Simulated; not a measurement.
CdO in the rocksalt structure, relaxed with r2SCAN, was run in a PAW code under altered settings. All numbers are computed, without spin polarisation but where a row says otherwise.

```xyz
2
Lattice="0.0000 2.3530 2.3530 2.3530 0.0000 2.3530 2.3530 2.3530 0.0000" Properties=species:S:1:pos:R:3 pbc="T T T"
Cd    0.0000    0.0000    0.0000
O     2.3530    2.3530    2.3530
```

The base run's other keys:
```yaml
kpoints:
  mp_grid: { grid: [4, 4, 4] }
hamiltonian:
  xc: hse06
scf:
  occupations: { method: fermi_dirac, width: 0.02 }
  n_extra_bands: 4
```

It takes 15 iterations with 531 plane waves at 420 eV and 8 k points, and leaves a mean stress of -0.02 GPa. The gap over this mesh is 0.920 eV.

Outcomes, with energy and stress as changes against the base:

| setting | outcome | ΔF (meV/atom) | Δ mean stress (GPa) | gap on the mesh (eV) | iterations |
| --- | --- | --- | --- | --- | --- |
| hamiltonian.xc: wpbeh | converged | – | +0.5 | 0.886 | 16 |
| PBE hybrid, exx coeff 0.4, omega 0.5 1/Å | converged | – | -1.2 | 0.914 | 20 |
| scf.exx.max_outer_iter: 2 | converged | 0.0 | 0.0 | 0.920 | 15 |
| PBE hybrid, exx coeff 1.5, unscreened | refused | – | – | – | – |
| hamiltonian.pseudopotentials: ultrasoft | refused | – | – | – | – |
| basis.ecutrho_ratio: 12 | converged | 0.0 | 0.0 | 0.920 | 15 |

A dash marks a value that wasn't obtained or can't be compared. Stress is positive in compression.

- hamiltonian.xc: wpbeh. The mean stress moves by +0.5 GPa and the gap on the mesh by -0.034 eV (to 0.886). It's another functional on the same cell, so totals aren't comparable.
- PBE hybrid, exx coeff 0.4, omega 0.5 1/Å. That is 40 % exact exchange, screened with ω = 0.5 1/Å, against HSE06's 25 % screened at 0.208 1/Å. The mean stress moves by -1.2 GPa and the gap on the mesh by -0.006 eV (to 0.914). Totals of different functionals aren't comparable.
- PBE hybrid, exx coeff 1.5, unscreened. It is rejected at once. Error: invalid value for `hamiltonian.xc.exx.coeff`: must be finite and in (0, 1]; got 1.5
- hamiltonian.pseudopotentials: ultrasoft. The program doesn't start. Error: YAML parse error: line 13 column 29: unknown variant `uspp`, expected one of nc, nc_fr, paw, paw_fr, all_electron

Within 1 meV an atom, 0.1 GPa and 0.005 eV of the base stay: scf.exx.max_outer_iter: 2; basis.ecutrho_ratio: 12.

Spin-orbit coupling is left out.

The stress of a hybrid is loosely converged in these runs.

The meshes of the hybrids are coarse, so their gaps aren't converged to the digits shown.
